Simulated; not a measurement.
This Si structure is the end of a relaxation. The cell was found from a structure generator's guess, not taken from experiment.

Level of theory: DFT PBE, scalar-relativistic, plane waves, PAW. Cutoff 420 eV, Γ-centred mesh, Gaussian smearing, no spin polarisation.

```
CELL_PARAMETERS angstrom
3.90532 0.00000 0.00000
-1.95266 3.38211 0.00000
0.00000 0.00000 4.11716
ATOMIC_POSITIONS crystal
Si 0.50000 0.50000 0.33333
Si 0.50000 0.00000 0.00000
Si 0.00000 0.50000 0.66667
```

Energies count from the standard state of Si at the same level.

Question: Find its symmetry and describe it.

Answer: P6_222 (No. 180). Conventional cell: a = 3.905 Å, c = 4.117 Å. Around Si lie 4 Si at 2.39 Å.

Question: How far does it lie from the standard state of Si?

Answer: +0.20 eV/atom. So it is a metastable form at best.

Question: Is it a metal?

Answer: There is no gap on the 12×12×12 mesh, but valence and conduction bands overlap by only 0.19 eV, so at this level it is a semimetal.

The last run used a 12×12×12 mesh for its 3-atom cell and Gaussian smearing of 0.10 eV. The zero gap may come from the functional, which often closes small gaps. Symmetry constrained the relaxation, so the result can be a saddle point.

Wall times with 3 atoms in the input, where recorded: PBE single point, 3.8 s; PBE cell relaxation (2 runs), 43 to 58 s each. They ran on one thread of Intel Xeon at 2.5 GHz (Skylake/Cascade Lake). Each time covers all that its run computed. The hosts were shared, so the times are rough. The program was a development build.
